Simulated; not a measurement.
Computed with DFT PBE, scalar-relativistic, plane waves, PAW. All cells share a 420 eV cutoff and Γ-centred k meshes spaced about 0.3 Å⁻¹ or finer (0.25 for metals, 2π included). No spin polarisation in the final relaxations.

All energies are static (0 K, no zero-point motion). All come from trial cells, and lower structures may exist.

Problem. Which of these relaxed structures of GaP2 is the lowest in energy?
A.

```cif
data_structure
_symmetry_space_group_name_H-M 'Pa-3'
_symmetry_Int_Tables_number 205
_cell_length_a 6.0231
_cell_length_b 6.0231
_cell_length_c 6.0231
_cell_angle_alpha 90.000
_cell_angle_beta 90.000
_cell_angle_gamma 90.000
_cell_volume 218.50
loop_
_atom_site_label
_atom_site_type_symbol
_atom_site_symmetry_multiplicity
_atom_site_Wyckoff_symbol
_atom_site_fract_x
_atom_site_fract_y
_atom_site_fract_z
_atom_site_occupancy
Ga1 Ga 4 a 0.00000 0.00000 0.00000 1
P1 P 8 c 0.10120 0.60120 0.89880 1
```

B.

```cif
data_structure
_symmetry_space_group_name_H-M 'Pnnm'
_symmetry_Int_Tables_number 58
_cell_length_a 4.9602
_cell_length_b 6.1256
_cell_length_c 3.6409
_cell_angle_alpha 90.000
_cell_angle_beta 90.000
_cell_angle_gamma 90.000
_cell_volume 110.63
loop_
_atom_site_label
_atom_site_type_symbol
_atom_site_symmetry_multiplicity
_atom_site_Wyckoff_symbol
_atom_site_fract_x
_atom_site_fract_y
_atom_site_fract_z
_atom_site_occupancy
Ga1 Ga 2 c 0.50000 0.00000 0.50000 1
P1 P 4 g 0.16578 0.10692 0.00000 1
```

C.

```cif
data_structure
_symmetry_space_group_name_H-M 'P-3m1'
_symmetry_Int_Tables_number 164
_cell_length_a 3.8150
_cell_length_b 3.8150
_cell_length_c 10.1422
_cell_angle_alpha 90.000
_cell_angle_beta 90.000
_cell_angle_gamma 120.000
_cell_volume 127.83
loop_
_atom_site_label
_atom_site_type_symbol
_atom_site_symmetry_multiplicity
_atom_site_Wyckoff_symbol
_atom_site_fract_x
_atom_site_fract_y
_atom_site_fract_z
_atom_site_occupancy
Ga1 Ga 2 d 0.66667 0.33333 0.70724 1
P1 P 2 d 0.33333 0.66667 0.04335 1
P2 P 2 d 0.66667 0.33333 0.36289 1
```

D.

```cif
data_structure
_symmetry_space_group_name_H-M 'R-3m:H'
_symmetry_Int_Tables_number 166
_cell_length_a 3.8369
_cell_length_b 3.8369
_cell_length_c 30.0233
_cell_angle_alpha 90.000
_cell_angle_beta 90.000
_cell_angle_gamma 120.000
_cell_volume 382.78
loop_
_atom_site_label
_atom_site_type_symbol
_atom_site_symmetry_multiplicity
_atom_site_Wyckoff_symbol
_atom_site_fract_x
_atom_site_fract_y
_atom_site_fract_z
_atom_site_occupancy
Ga1 Ga 6 c 0.33333 0.66667 0.93090 1
P1 P 6 c 0.33333 0.66667 0.84786 1
P2 P 6 c 0.66667 0.33333 0.95299 1
```

Solution. B. It has the marcasite type, space group Pnnm (No. 58); the next, A, with the pyrite type, space group Pa-3 (No. 205), lies 11 meV/atom higher. Counting P atoms around Ga (those within 1.25 times the shortest such distance or 1.15 times the sum of covalent radii), the lowest and the next both have Ga 6. The lowest and the next both hold P–P pairs.

For metals, differences of a few meV/atom aren't resolved. Weakly bound directions are ill-defined at this level, which has no dispersion term (R-3m, P-3m1), and this can change margins and order among such cells. With atoms moved at random, Pnnm and Pa-3 came back. Without a clear test, and held by symmetry: R-3m and P-3m1.

Some types were kept out of the candidates beforehand, so the set may lack a known form.

Time and hardware: 8 of the runs behind this (PBE cell relaxation; inputs of 6 to 12 atoms) needed 9.3 s to 2.4 min of wall time each (median 37 s), on one thread of Intel Xeon 6975P-C (Granite Rapids). Launch command: `dft run input.yaml --threads 1 --pin off --max-ram 2560MiB --backend cpu --events-out ev --progress --plain --runs-dir out`. The hosts were shared, so the times are rough. The program was a development build.
